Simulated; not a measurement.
Computed with an electronic-structure code, DFT PBE, scalar-relativistic, plane waves, PAW. Settings: cutoff 420 eV, Γ-centred meshes spaced at most about 0.3 Å⁻¹, and about 0.25 Å⁻¹ or finer for metals (2π included), Gaussian smearing. No spin polarisation.

Temperature and zero-point effects are left out.

Two relaxed structures of Mg2SiN2:

A.

```
CELL_PARAMETERS angstrom
4.80844 0.00000 0.00000
-2.40422 4.16423 0.00000
0.00000 0.00000 3.83619
ATOMIC_POSITIONS crystal
Mg 0.33333 0.66667 0.50000
Mg 0.66667 0.33333 0.50000
Si 0.00000 0.00000 0.00000
N 0.33333 0.66667 0.00000
N 0.66667 0.33333 0.00000
```

B.

```
CELL_PARAMETERS angstrom
-1.88214 1.88214 4.80601
1.88214 -1.88214 4.80601
1.88214 1.88214 -4.80601
ATOMIC_POSITIONS crystal
Mg 0.75000 0.25000 0.50000
Mg 0.25000 0.75000 0.50000
Si 0.00000 0.00000 0.00000
N 0.65809 0.65809 0.00000
N 0.34192 0.34192 0.00000
```

Question: Which is lower in energy, and by how much?

Answer: B is lower, by 0.56 eV/atom. A has space group P6/mmm (No. 191), 15.4 Å³/atom and no gap on its mesh; B has space group I4/mmm (No. 139), 13.6 Å³/atom and no gap. The shortest distance is 1.92 Å (Mg–N) in A and 2.08 Å (Mg–N) in B. The denser one is the lower, and pressure would at first widen the difference. Even the lower one lies +0.50 eV/atom against the reference forms of the elements (uncorrected), so neither is stable at this level. In A, Mg is surrounded by 2 N at 1.92 Å; Si is surrounded by 6 N at 2.78 Å (long contacts); N has 2 Mg at 1.92 Å, 3 Si at 2.78 Å and 3 N at 2.78 Å. In B, Mg has 4 N at 2.08 Å, 4 Mg at 2.66 Å and 4 Si at 3.05 Å; around Si lie 8 Mg at 3.05 Å, 8 N at 3.06 Å and 2 N at 3.29 Å; N is surrounded by 4 Mg at 2.08 Å, 5 N at 3.04–3.19 Å, 4 Si at 3.06 Å and 1 Si at 3.29 Å. Both come from invented guesses. The lowest form computed isn't among them: it has space group P-3m1 (No. 164), 10.8 Å³/atom and lies 1.04 eV/atom below the best shown.

Cells relaxed within their symmetry can be saddle points. Some candidate types were left out of the draw beforehand, so a known form may be missing.
